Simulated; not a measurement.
**Lattice vibrations of Be2CdSe at Γ**

Method: DFT PBE, scalar-relativistic, plane waves, PAW. Settings: 420 eV plane-wave cutoff, Γ-centred 12×12×4 mesh, Gaussian smearing of 0.10 eV. No spin polarisation. Phonons by linear response, acoustic sum rule imposed.

The cell, relaxed at this level:
```yaml
crystal:
  lattice:
    - [3.80627, 0.00000, 0.00000]
    - [-1.90314, 3.29633, 0.00000]
    - [0.00000, 0.00000, 11.09884]
  atoms:
    - { symbol: Be, position: [0.33333, 0.66667, 0.92852] }
    - { symbol: Be, position: [0.66667, 0.33333, 0.92242] }
    - { symbol: Be, position: [0.33333, 0.66667, 0.24776] }
    - { symbol: Be, position: [0.00000, 0.00000, 0.98198] }
    - { symbol: Cd, position: [0.00000, 0.00000, 0.76148] }
    - { symbol: Cd, position: [0.66667, 0.33333, 0.57683] }
    - { symbol: Se, position: [0.33333, 0.66667, 0.44516] }
    - { symbol: Se, position: [0.00000, 0.00000, 0.18385] }
```

The structure comes from a proposed guess, relaxed at this level; another structure or a mixture of phases may lie lower. In a metal, frequencies depend on the k mesh and the smearing, soft modes most.

Problem. Is this structure stable against zone-centre distortions?

Solution. Yes, at Γ: no optical mode is imaginary. Strains and other wave vectors aren't tested by this run.

Problem. List the optical modes at Γ (i marks imaginary ones).

Solution.
```
frequency (THz)  degeneracy
           1.53           2
           1.67           2
           2.64           2
           3.36           1
           3.98           1
           4.87           2
           5.43           1
           6.42           1
           8.81           1
          11.93           2
          14.08           2
          15.19           1
          16.64           1
          16.87           2
```

Cost: the PBE phonon run behind this took 32 min of wall time on 3 threads of Intel Xeon at 2.5 GHz (Skylake/Cascade Lake), with a peak memory of 3.3 GiB. Command: `dft run input.yaml --threads 3 --pin off --max-ram 7680MiB --backend cpu --events-out ev --progress --plain --runs-dir out`. The host was shared with other jobs. The program was a development build.
